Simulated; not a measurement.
An input:

```yaml
crystal:
  lattice:
    - [2.4620323008, 0.0, 0.0]
    - [-1.2310161504, 2.1321825174, 0.0]
    - [0.0, 0.0, 3.8894413084]
  atoms:
    - { symbol: Fe, position: [0.3333333333, 0.6666666667, 0.25], spin: 2.5 }
    - { symbol: Fe, position: [0.6666666667, 0.3333333333, 0.75], spin: -2.5 }
hamiltonian:
  xc: pbesol
  pseudopotentials:
    kind: paw
    paw:
      Fe: "pseudopotentials/Fe.paw"
basis:
  ecutwfc: 420
  fft_grid_basis: typed
kpoints:
  mp_grid: { grid: [17, 17, 9], shift: [0, 0, 0] }
magnetization:
  spin_polarized: true
scf:
  occupations: { method: fermi_dirac, width: 0.05 }
  lower_state_search: "off"
output:
  stress: true
  write_density: true
  write_potential: true
  elf: true
  volumetric_format: npy
```

Output

```
Warning: the record states the generating functional pbe (its physics header spells it `PBE`), which answers neither for hamiltonian.xc's functional nor for the pbesol family's — results may be inconsistent (PPs are generated against a specific XC)
Engine: dft, aarch64-unknown-linux-gnu
Pseudopotentials: kind: paw
Pseudopotential: Fe, paw, valence charge 16, recommended cutoff 420 eV (normal) 
Functional definition: PBEsol
  exchange = pbesol_x
  correlation = pbesol_c
Crystal: 2 atoms, lattice volume = 20.418 Å³
Basis set: ecut = 420 eV, 391 PW (Γ)
Bands: 23, of which v1, the nominal top of the filled ones, is band 16 counted from 1 (15 counted from 0)
Symmetry: 12 space group operations
Space group: P-6m2 (ITA 187), of the structure as read, at distance tolerance 2.7e-5 Å
Magnetic group: BNS 194.267 (UNI 1497), of the structure as read, at distance tolerance 2.7e-5 Å
k-points: 165 of 2601 (time reversal used)
Non-local potential: Fe, projectors of the file, l = 0: 3, l = 1: 2, l = 2: 3, l = 3: 1
PAW form: soft (Blöchl's): semilocal exchange-correlation on the pseudo side does not see the compensation charge
PAW frozen core: Fe, regenerated for the run's functional, and the local potential with it (the file was generated under x = pbe(κ = 0.804, μ = 0.2195149727645171), c = pbe(β = 0.06672455060314922))
PAW one-centre angular grid: Fe, 590 points (default); XC on 64 Gauss nodes
Initial density: superposition of atomic densities (chi_scale 0.1, normalization cell)
Starting moments: Σ|m| = 5 μB on 2 of 2 sites
Starting magnetic order: antiferromagnet; an inversion exchanges its spin sublattices: spin-degenerate at every k-point
Initial wavefunctions: pseudopotential atomic-orbital guess
Functional: x = pbesol(κ = 0.804, μ = 0.12345679012345678), c = pbesol(β = 0.046)
SCF iter   1: F=—  HF=-8897.754147 eV  |F-HF|=—  |Δ(HF+E_count)|=         —  Δρ=1.02e-1 (↑1.02e-1 ↓1.02e-1)  dr2=2.09e0  dr2_m=1.15e0  M=-0.000 μB ∫|m|=3.409 μB  β_m=0.30  ethr=3.10e-3  ⟨swp⟩=5.0  Hψ=29270  notcnv=0  defer=17
SCF iter   2: F=—  HF=-8897.510343 eV  |F-HF|=—  |Δ(HF+E_count)|=   2.44e-1  Δρ=6.42e-2 (↑6.42e-2 ↓6.42e-2)  dr2=3.76e-1  dr2_m=6.37e-1  M=0.000 μB ∫|m|=3.337 μB  β_m=0.30  ethr=3.10e-3  ⟨swp⟩=3.3  Hψ=14198  notcnv=0  defer=250
SCF iter   3: F=—  HF=-8897.463114 eV  |F-HF|=—  |Δ(HF+E_count)|=   4.72e-2  Δρ=4.75e-2 (↑4.74e-2 ↓4.75e-2)  dr2=1.65e-2  dr2_m=4.15e-1  M=-0.000 μB ∫|m|=3.235 μB  β_m=0.30  ethr=1.17e-3  ⟨swp⟩=2.5  Hψ=11626  notcnv=0  defer=250
SCF iter   4: F=—  HF=-8897.487039 eV  |F-HF|=—  |Δ(HF+E_count)|=   2.39e-2  Δρ=4.34e-2 (↑4.34e-2 ↓4.14e-2)  dr2=1.65e-3  dr2_m=3.36e-1  M=0.001 μB ∫|m|=3.096 μB  β_m=0.30  ethr=5.17e-5  ⟨swp⟩=3.0  Hψ=16352  notcnv=0  defer=222
SCF iter   5: F=—  HF=-8897.527366 eV  |F-HF|=—  |Δ(HF+E_count)|=   4.03e-2  Δρ=4.54e-2 (↑3.14e-2 ↓4.54e-2)  dr2=4.87e-2  dr2_m=2.75e-1  M=-0.009 μB ∫|m|=2.969 μB  β_m=0.30  ethr=5.15e-6  ⟨swp⟩=2.0  Hψ=13081  notcnv=0  defer=222
SCF iter   6: F=—  HF=-8897.553982 eV  |F-HF|=—  |Δ(HF+E_count)|=   2.66e-2  Δρ=3.55e-2 (↑3.55e-2 ↓3.45e-2)  dr2=9.89e-4  dr2_m=2.29e-1  M=0.000 μB ∫|m|=2.848 μB  β_m=0.30  ethr=5.15e-6  ⟨swp⟩=2.3  Hψ=13339  notcnv=0  defer=213
...
SCF 1 converged in 31 iterations: F = -8897.731006 eV  dr2 = 2.51e-11
SCF converged after 31 iterations
Magnetization: 0.0000 μB (16.0000 up, 16.0000 down)
Absolute magnetization: 0.0000 μB (∫|ρ↑−ρ↓|, with the PAW one-centre terms)
Spin contamination: 0.0000 ħ² per cell (⟨S²⟩ above its minimum at these occupations)
Per-site moments (μB) at R_I (Å): [(-9.083087189505806e-6, 0.9936433000651818), (9.898747718448115e-6, 0.9936433000651818)]
Free energy (F): -8897.731006 eV
Harris-Foulkes:  -8897.731006 eV  (|F-HF|=2.36e-11)
Internal energy: -8897.709333 eV  (E = F + TS)
E sigma→0 (E₀):  -8897.720170 eV
Entropy (-TS):   -0.021673 eV (-10.836 meV/atom)
Fermi energy:    20.879252 eV
--- Per-component energies (eV) ---
  E_band       = -356.986807
  E_kinetic    = 710.507981
  E_local      = -3854.948050  (includes V_loc(G=0)·N_el)
  E_nonlocal   = 428.720761
  E_hartree    = 1626.254949
  E_xc         = -237.653858
  E_vxc        = -307.427079  (∫ρ·V_xc dr)
  E_paw        = -2663.926949  (= ΣΔE_a)
  E_vpaw       = -586.352300  (= ΣTr[D̂ρ^β])
  E_aug_tail   = 0.001822  (compensation charges beyond the density's cutoff)
  E_ewald      = -4907.024393
  E_core_change = 0.358403  (= ΣΔE_core)
  E_smearing   = -0.021673  (= −TS)
  E_closure    = 0.000000  (closes the sum)
  Σ components = -8897.731006   (vs F -8897.731006, Δ=0.00e0)
--- Stress (GPa, compression-positive) ---
      -11.596338       0.000000       0.000000
       -0.000000     -11.596338       0.000000
        0.000000       0.000000     -11.774966
  P = ⅓ Tr σ = -11.6559 GPa (-116.559 kbar)
--- Band table (eV; the first three rows and the last of 330) ---
  k-point 0 ↑: bands = ["-66.0871", "-65.9504", "-32.5619", "-32.0132", "-32.0132", "-31.9144", "-31.9144", "-31.8992", "11.8160", "15.8736", "19.2084", "19.2084", "19.3452", "19.6816", "19.6816", "20.0285", "20.0285", "21.3054", "21.6102", "21.6102", "29.5842", "42.1549", "45.6876"]
  k-point 1 ↑: bands = ["-66.0830", "-65.9546", "-32.5425", "-32.0102", "-32.0102", "-31.9198", "-31.9174", "-31.9174", "11.9555", "15.8527", "19.1498", "19.1498", "19.2943", "19.6264", "19.6264", "20.1526", "20.1526", "20.8710", "21.6089", "21.6089", "30.2626", "42.0687", "45.3724"]
  k-point 2 ↑: bands = ["-66.0712", "-65.9665", "-32.4865", "-32.0017", "-32.0017", "-31.9789", "-31.9260", "-31.9260", "12.3647", "15.7380", "19.0562", "19.0562", "19.1543", "19.4849", "19.4849", "19.9557", "20.4344", "20.4344", "21.5852", "21.5852", "31.9515", "41.8073", "44.6314"]
  k-point 164 ↓: bands = ["-65.9418", "-65.9402", "-32.4168", "-32.4116", "-32.2667", "-32.2310", "-32.0149", "-32.0091", "17.2143", "17.3495", "17.7247", "17.7333", "18.6059", "18.6346", "20.0992", "20.3126", "21.6157", "21.6689", "27.4040", "27.4402", "29.4642", "30.2021", "32.2789"]
```

Cost: the PBEsol equation of state behind this (2 atoms in its input) took 29 s on 2 threads of Arm Neoverse V1. The host was shared with other jobs. The program was a development build.
